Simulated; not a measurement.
Quadrupolar parameters in Te2W at a changed volume

The cell is an entry of the Crystallography Open Database (COD), relaxed with PBE at fixed cell and then changed (volume scaled by 1.02, ions relaxed).

```yaml
crystal:
  lattice:
    - [3.51915, 0.00000, 0.00000]
    - [0.00000, 6.32360, 0.00000]
    - [0.00000, 0.00000, 14.16318]
  atoms:
    - { symbol: Te, position: [0.50000, 0.69956, 0.90510] }
    - { symbol: Te, position: [0.00000, 0.30044, 0.40510] }
    - { symbol: Te, position: [0.00000, 0.64911, 0.65496] }
    - { symbol: Te, position: [0.50000, 0.35089, 0.15496] }
    - { symbol: Te, position: [0.50000, 0.15354, 0.60954] }
    - { symbol: Te, position: [0.00000, 0.84646, 0.10954] }
    - { symbol: Te, position: [0.00000, 0.19375, 0.85983] }
    - { symbol: Te, position: [0.50000, 0.80625, 0.35983] }
    - { symbol: W, position: [0.00000, 0.45041, 0.01516] }
    - { symbol: W, position: [0.50000, 0.54959, 0.51516] }
    - { symbol: W, position: [0.50000, 0.09558, 0.99961] }
    - { symbol: W, position: [0.00000, 0.90442, 0.49961] }
```

Atoms are numbered from 1 in the order listed; like atoms form one site, named after its first atom.

The numbers come from a DFT calculation (PBE, plane waves and PAW, scalar-relativistic, 420 eV cutoff, Γ-centred 12×7×3 k-points, Fermi–Dirac smearing 0.05 eV).

V_zz is the principal component of the electric field gradient with the largest magnitude, η = (V_xx − V_yy)/V_zz and C_Q = eQV_zz/h. Directions are in the Cartesian axes of the cell vectors above, for the atom listed; none is given where the gradient is under 0.02 or η is above 0.95.

| site | first atom | first shell | V_zz (10²¹ V/m²) | η | direction of V_zz (x, y, z) |
| --- | --- | --- | --- | --- | --- |
| Te1 | 1 | 3 W at 2.83–2.84 Å | -21.5 | 0.91 | 0.00 0.32 0.95 |
| Te3 | 3 | 3 W at 2.72–2.73 Å | -11.25 | 0.98 | – |
| Te5 | 5 | 3 W at 2.83–2.84 Å | -21.7 | 0.91 | 0.00 -0.33 0.94 |
| Te7 | 7 | 3 W at 2.72–2.73 Å | 11.38 | 0.89 | 1.00 0.00 0.00 |
| W9 | 9 | 6 Te at 2.72–2.84 Å, 2 W at 2.86 Å | -16.61 | 0.79 | 0.00 0.83 0.56 |
| W11 | 11 | 6 Te at 2.72–2.84 Å, 2 W at 2.86 Å | -16.90 | 0.79 | 0.00 0.83 0.56 |

With no gap above 0.1 eV, as in a metal, the gradients converge slowly in k; expect changes of a tenth or more on a denser mesh. Without spin–orbit coupling the gradients at and beside Te and W can be off by some per cent, at some sites by more. Where η is near 1 the sign of V_zz means little.

The run behind this (12 atoms in its input) took 2 min of wall time on 4 threads of Intel Xeon Platinum 8375C (Ice Lake), with a peak memory of 2.2 GiB. The command was `dft run input.yaml --threads 4 --pin off --max-ram 8192MiB --backend cpu --events-out ev --progress --plain --runs-dir out`. The host was shared with other jobs. The program was a development build.
